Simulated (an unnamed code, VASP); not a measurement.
BeSe3 in VASP and in the unnamed code

Contents of INCAR:

```
SYSTEM = BeSe3
PREC = Accurate ; ENCUT = 600
EDIFF = 1E-6 ; ISMEAR = 0
SIGMA = 0.1 ; LREAL = .False.
LASPH = .True. ; NELM = 100
ALGO = Normal ; ISIF = 3
LWAVE = .False. ; LCHARG = .False.
GGA = PE ; IBRION = 2
NSW = 100 ; EDIFFG = -0.01
```

KPOINTS

```
Automatic mesh
0
Gamma
  12 12 12
  0 0 0
```

POSCAR

```
BeSe3
1.0
    4.8116984316      0.0000000000      0.0000000000
   -2.4058492158      4.1670530771      0.0000000000
    0.0000000000      0.0000000000      4.2358059777
Be Se
1 3
Direct
    0.0000000000      0.0000000000      0.5000000000
    0.3333333333      0.6666666667      0.5000000000
    0.6666666667      0.3333333333      0.5000000000
    0.0000000000      0.0000000000      0.0000000000
```

Input for the unnamed code:

```yaml
crystal:
  lattice:
    - [4.8116984316, 0.0, 0.0]
    - [-2.4058492158, 4.1670530771, 0.0]
    - [0.0, 0.0, 4.2358059777]
  atoms:
    - { symbol: Be, position: [0.0, 0.0, 0.5] }
    - { symbol: Se, position: [0.3333333333, 0.6666666667, 0.5] }
    - { symbol: Se, position: [0.6666666667, 0.3333333333, 0.5] }
    - { symbol: Se, position: [0.0, 0.0, 0.0] }
basis:
  ecutwfc: 420
kpoints:
  mp_grid: { grid: [12, 12, 12] }
hamiltonian:
  xc: pbe
scf:
  occupations: { method: gaussian, width: 0.1 }
output:
  forces: true
  stress: true
  eigenvalues: true
  write_density: true
  write_potential: true
  elf: true
  volumetric_format: npy
relax:
  adjacent_minimum: "off"
  f_tol: 0.01
  max_steps: 80
  cell: { stress_tol: 0.05 }
```

Alike in both runs: task relaxation of cell and atoms; functional PBE; k mesh 12 × 12 × 12; occupations gaussian, width 0.1 eV; no spin polarisation.

|  | VASP | unnamed code |
| --- | --- | --- |
| version | VASP 6.6.1 | unnamed code |
| potentials or method | VASP PAW PBE potentials, release 64 (Be, Se) | scalar-relativistic, plane waves, PAW |
| plane-wave cutoff (eV) | 600 | 420 |
| valence electrons in the cell | 20 | 50 |

|  | VASP | unnamed code | unnamed code less VASP |
| --- | --- | --- | --- |
| gap on the k mesh at the Fermi level, each at its own relaxed structure (eV) | none | none | - |
| relaxed volume (Å³/atom) | 21.27 | 21.25 | -0.022 |
| relaxed cell length with the largest relative difference (Å) | 4.275 | 4.271 | -0.0046 |

A gap of «none» marks a metal or a gap that the smearing closes. The two sets of potentials don't hold the same shells in valence.

Cost of the runs:

- unnamed code: 90 s of wall time on 1 thread of an Arm Neoverse V2, started by `dft run input.yaml --threads 1 --pin off --max-ram 2560MiB --backend cpu --events-out ev --progress --plain --runs-dir out`.

Each time is that of a single run on a host shared with other jobs, which can slow it. The unnamed code's time covers its whole relaxation, of 5 steps. The unnamed code was a development build.
